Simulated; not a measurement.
**What DFT gives for NiHg**

```yaml
crystal:
  lattice:
    - [3.18817, 0.00000, 0.00000]
    - [0.04471, 4.19166, 0.00000]
    - [0.00000, 0.00000, 15.22877]
  atoms:
    - { symbol: Ni, position: [0.47541, 0.52329, 0.21691] }
    - { symbol: Ni, position: [0.46930, 0.03925, 0.06486] }
    - { symbol: Hg, position: [0.97504, 0.96035, 0.20188] }
    - { symbol: Hg, position: [0.02461, 0.50364, 0.07234] }
```

Single point with r2SCAN, collinear spin. Cutoff 500 eV, PAW datasets, 6×4×1 (shifted by 0.5, 0, 0 steps) k mesh, fermi-dirac filling (width 0.1 eV).

The state carries no moments; the state need not be the lowest.

Question: Metal or insulator?

Answer: It is a metal, with about 3.2 states/eV a cell as the mean within 0.25 eV of the Fermi level, mostly Ni d (61 %) and Ni s (17 %).

Question: Where is the largest force?

Answer: The largest is on Hg3: 2.62 eV/Å, components (-0.20, 2.21, 1.40). It makes 130° with the line to a nearest neighbour, Ni1 at 2.43 Å.

Question: How is the charge shared?

Answer: Bader charges in e: Ni +0.18, Hg -0.18. In the mean Ni gives up most and Hg takes most.

Question: Is it stable against the elements?

Answer: 0.89 eV an atom against the elements' usual phases (free molecules for gases, crystals otherwise, with no correction for O₂ or N₂), so at this geometry it isn't bound against them. Relaxing would lower it.

Question: Describe some of the short contacts.

Answer: Ni–Hg at 2.40 Å: least valence density 0.50 e/Å³ and ELF 0.22 there. Hg–Hg at 2.75 Å: least valence density 0.34 e/Å³ and ELF 0.18 there. These are pseudo-fields; inside the PAW spheres they differ from the all-electron ones.

Origin: a slab in vacuum, so it need not be a known compound. Caveats: the exchange-correlation potential is rough where the density is thin; the k mesh is coarse if the cell is a metal; atoms or cell far from equilibrium; stress is the mean over slab and vacuum.

The run behind this (4 atoms in its input) took 10 min of wall time on one thread (processor not recorded). The program was a development build.
